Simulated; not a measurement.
Write the native input for the program that does the following.

* Task: single point
* Functional: PBEsol
* Potentials or basis: built-in PAW
* Cutoff: 420 eV (not typed: the program's choice for these potentials)
* k mesh: 6 × 6 × 3
* Occupations: gaussian, width 0.05 eV
* Spin: collinear spin, ferromagnetic start
* Starting moments: [3.0, 0.0, 0.0] μB
* Fixed moment: 3 μB
* Hubbard terms: Co d U = 5 eV
* Hubbard projectors: ortho-atomic (the default)
* Double counting: fll (the default)

CoCl2:

```
Co Cl
1.0
     3.64235    0.00000    0.00000
    -1.82118    3.15437    0.00000
     0.00000    0.00000    5.87587
Co Cl
1 2
Direct
  0.00000 0.00000 0.00000
  0.33333 0.66667 0.25200
  0.66667 0.33333 0.74800
```

The cell comes from a database or a generator and needn't be the stable form of this composition.

These files were run (other wordings do the same):

input.yaml

```yaml
crystal:
  lattice:
    - [3.64235359, 0.0, 0.0]
    - [-1.8211768, 3.15437074, 0.0]
    - [0.0, 0.0, 5.8758723]
  atoms:
    - { symbol: Co, position: [0.0, 0.0, 0.0], spin: 3.0 }
    - { symbol: Cl, position: [0.3333333333, 0.6666666667, 0.252] }
    - { symbol: Cl, position: [0.6666666667, 0.3333333333, 0.748] }
hamiltonian:
  xc: pbesol
  pseudopotentials: { kind: paw }
  hubbard: { sites: [{ species: Co, l: d, u_eff: 5.0 }] }
magnetization:
  spin_polarized: true
  initial_magnetization: 3.0
  spin_locking: { lock_magnetization: hard }
kpoints:
  mp_grid: { grid: [6, 6, 3] }
scf:
  occupations: { method: gaussian, width: 0.05 }
output:
  forces: true
  stress: true
  eigenvalues: true
```

Potentials or basis: built-in PAW.

Run with:

```bash
$ dft run input.yaml --threads 2 --pin off --max-ram 5632MiB --backend cpu --events-out ev --progress --plain --runs-dir out
```

It gave:

```
Pressure        : -6.6 GPa
Largest force   : 1.269 eV/Å
Net moment      : 3.00 μB per cell
Absolute moment : 3.01 μB per cell
Site moments    : Co +2.72; Cl +0.09 μB
```

Caveat: the magnetic or orbital state may not be the lowest; this functional lacks dispersion, which binds the layers, so the pressure and a relaxed spacing across them are unreliable; the total moment is fixed, so each spin has its own Fermi level; a cell with one magnetic atom can't hold antiferromagnetic order, which such compounds often take; the PAW data sets come from PBE, with cores solved anew for the run's functional, which leaves a small shift of forces and pressure; forces of over 1 eV/Å show positions far from the minimum, so gaps and moduli don't describe the material at rest; the thresholds are loose for stress.

It took 13 s on 2 threads of Arm Neoverse V1, on a shared host, peak memory 0.51 GiB.
